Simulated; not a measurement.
# Structure relaxation of BaSc₃

Computed with an electronic-structure code, DFT PBE, scalar-relativistic, plane waves, PAW. Cutoff 420 eV, Γ-centred k mesh, Gaussian smearing, no spin polarisation in the final step.

BaSc₃ was placed on the A15 structure type (Pm-3n, No. 223), with Ba in place of Si, Sc in place of Cr, at a guessed volume.

```
Ba Sc
1.0
     5.82966    0.00000    0.00000
     0.00000    5.82966    0.00000
     0.00000    0.00000    5.82966
Ba Sc
2 6
Direct
  0.00000 0.00000 0.00000
  0.50000 0.50000 0.50000
  0.00000 0.50000 0.25000
  0.00000 0.50000 0.75000
  0.25000 0.00000 0.50000
  0.75000 0.00000 0.50000
  0.50000 0.75000 0.00000
  0.50000 0.25000 0.00000
```

Steps on the 4×4×4 mesh (8 atoms). 4 of 4 steps are shown, and the free energy counts from the last. Trial steps that were taken back and renewals of the plane-wave basis can be among the rows.

```tsv
step	ΔF (meV/atom)	V (Å³/atom)	P (GPa)
1	100.9	24.77	7.35
2	5.2	28.57	1.34
3	0.4	29.58	0.23
4	0.0	29.58	0.22
```

A final relaxation ran on a 6×6×6 mesh. The relaxed crystal, Pm-3n (No. 223):

```cif
data_structure
_symmetry_space_group_name_H-M 'Pm-3n'
_symmetry_Int_Tables_number 223
_cell_length_a 6.2012
_cell_length_b 6.2012
_cell_length_c 6.2012
_cell_angle_alpha 90.000
_cell_angle_beta 90.000
_cell_angle_gamma 90.000
_cell_volume 238.47
loop_
_atom_site_label
_atom_site_type_symbol
_atom_site_symmetry_multiplicity
_atom_site_Wyckoff_symbol
_atom_site_fract_x
_atom_site_fract_y
_atom_site_fract_z
_atom_site_occupancy
Ba1 Ba 2 a 0.00000 0.00000 0.00000 1
Sc1 Sc 6 c 0.00000 0.50000 0.25000 1
```

* Volume per atom: 29.81 Å³
* Density: 3.79 g/cm³
* Energy over the elements: 0.47 eV/atom
* Gap on the 6×6×6 mesh: 0 eV (a metal)

The zero of energy is the elements' standard structures at the same level; no fitted shifts are applied.

The final run used a 6×6×6 mesh on its 8-atom cell and 0.10 eV smearing. For metals, differences of a few meV/atom aren't resolved.

A structure relaxed within its symmetry needn't be a true minimum.

Cost: 3 runs of about 1.5 core-minutes in all, on Intel Xeon 6975P-C (Granite Rapids) (shared hosts).